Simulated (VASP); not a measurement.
Write the native input for VASP 6.6.1 that does the following.

| Item | Value |
| --- | --- |
| Task | single point |
| Functional | PBE |
| Potentials or basis | VASP PAW PBE potentials, release 64 (La, C) |
| Cutoff | 520 eV |
| k mesh | 18 × 18 × 12 |
| Occupations | gaussian, width 0.1 eV |
| Spin | no spin polarisation |
| Dipole correction | no |
| Further INCAR settings | ALGO = Fast; EDIFF = 1e-06; NBANDS = 16 |

The structure of LaC2 lies in POSCAR:

```
LaC2
1.0
    3.0415572518      0.0000000000      0.0000000000
   -1.5207786259      2.6340658471      0.0000000000
    0.0000000000      0.0000000000      4.2746946134
La C
1 2
Direct
    0.0000000000      0.0000000000      0.0000000000
    0.3333333333      0.6666666667      0.5000000000
    0.6666666667      0.3333333333      0.5000000000
```

The cell was built by a generator and needn't be a form met in nature.

The cell isn't the ideal one: species swapped into the ZnCo2 type (P-3m1, No. 164).

These files were run (other wordings do the same):

INCAR

```
SYSTEM = LaC2
ALGO = Fast
EDIFF = 1E-6
ENCUT = 520
GGA = PE
ISIF = 2
ISMEAR = 0
LASPH = .True.
LCHARG = .False.
LREAL = .False.
LWAVE = .False.
NBANDS = 16
NELM = 100
PREC = Accurate
SIGMA = 0.1
```

KPOINTS

```
k-points
0
Gamma
  18 18 12
  0 0 0
```

Potentials or basis: VASP PAW PBE potentials, release 64 (La, C).

Run with:

```console
$ cat potpaw_PBE.64/La/POTCAR potpaw_PBE.64/C/POTCAR > POTCAR
$ mpirun -np 1 vasp_std > vasp.out
```

Results of the run:

```
Pressure               : 0.0 GPa
Band gap on the k mesh : none (metal or under the smearing width)
```

It took 4.9 min on 1 thread of Intel(R) Xeon(R) Platinum 8259CL CPU @ 2.50GHz (Skylake/Cascade Lake), with other jobs on the host, peak memory 0.3 GiB.
